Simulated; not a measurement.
These are results of an electronic-structure code, DFT PBE, scalar-relativistic, plane waves, PAW, not measurements. Settings: cutoff 420 eV, Γ-centred meshes spaced at most about 0.3 Å⁻¹, and about 0.25 Å⁻¹ or finer for metals (2π included), Gaussian smearing. Spin is collinear in cells that carry moments; the others ran without spin or lost their moments.

Each guess is relaxed in cell and atoms at zero pressure, on a coarse mesh first where it starts far from rest and then on a converged one. The steps can't lower the symmetry of the start, but it can rise. Energies are static (0 K, no zero-point motion).

Two unrelaxed guesses for Sc2InSbAs2:

A.

```yaml
crystal:
  lattice:
    - [4.55117, 0.00000, 0.00000]
    - [-2.27558, 3.94143, 0.00000]
    - [0.00000, 0.00000, 9.60201]
  atoms:
    - { symbol: Sc, position: [0.33333, 0.66667, 0.00000] }
    - { symbol: Sc, position: [0.66667, 0.33333, 0.00000] }
    - { symbol: In, position: [0.00000, 0.00000, 0.00000] }
    - { symbol: Sb, position: [0.00000, 0.00000, 0.50000] }
    - { symbol: As, position: [0.00000, 0.00000, 0.27926] }
    - { symbol: As, position: [0.00000, 0.00000, 0.72074] }
```

B.

```yaml
crystal:
  lattice:
    - [4.78770, 0.00000, 0.00000]
    - [0.00000, 4.78770, 0.00000]
    - [0.00000, 0.00000, 6.42978]
  atoms:
    - { symbol: Sc, position: [0.50000, 0.00000, 0.00000] }
    - { symbol: Sc, position: [0.00000, 0.50000, 0.00000] }
    - { symbol: In, position: [0.00000, 0.00000, 0.50000] }
    - { symbol: Sb, position: [0.00000, 0.00000, 0.00000] }
    - { symbol: As, position: [0.50000, 0.50000, 0.74577] }
    - { symbol: As, position: [0.50000, 0.50000, 0.25423] }
```

Question: Do they relax into the same structure? If not, which is lower?

Answer: No. B ends lower, by 1.09 eV/atom. A: P6/mmm at 28.7 Å³/atom → P6/mmm at 41.2 Å³/atom; B: P4/mmm at 24.6 Å³/atom → P4/mmm at 31.0 Å³/atom. Counting As or Sb atoms around In and Sc (for each partner element, those within 1.25 times its shortest distance or 1.15 times the sum of covalent radii, where it is the nearest in units of that sum or under 1.3; a plus sign parts groups by distance over the sum of covalent radii; the shortest distance is added where it exceeds 1.18 times the sum of covalent radii), the end of A has Sc 6 from 4.0 Å, In 2 and the end of B has Sc 2+4, In 2. The end of B holds As–As pairs (shortest 2.49 Å); in the end of A the shortest As–As distance is 5.03 Å. End of A. Conventional cell: a = 5.263 Å, c = 10.305 Å. Sc is surrounded by 3 In at 3.04 Å and 3 Sc at 3.04 Å; around In lie 2 As at 2.64 Å and 6 Sc at 3.04 Å; Sb has 2 As at 2.51 Å; around As lie 1 Sb at 2.51 Å and 1 In at 2.64 Å. End of B. Conventional cell: a = 5.389 Å, c = 6.412 Å. Around Sc lie 2 Sb at 2.69 Å and 4 As at 2.97 Å; In is surrounded by 2 Sb at 3.21 Å; Sb is surrounded by 4 Sc at 2.69 Å and 2 In at 3.21 Å; around As lie 1 As at 2.49 Å and 4 Sc at 2.97 Å.

Ends held by symmetry can be saddle points. Spin–orbit coupling, which can matter for Sb, is left out. Another magnetic order may lie lower.
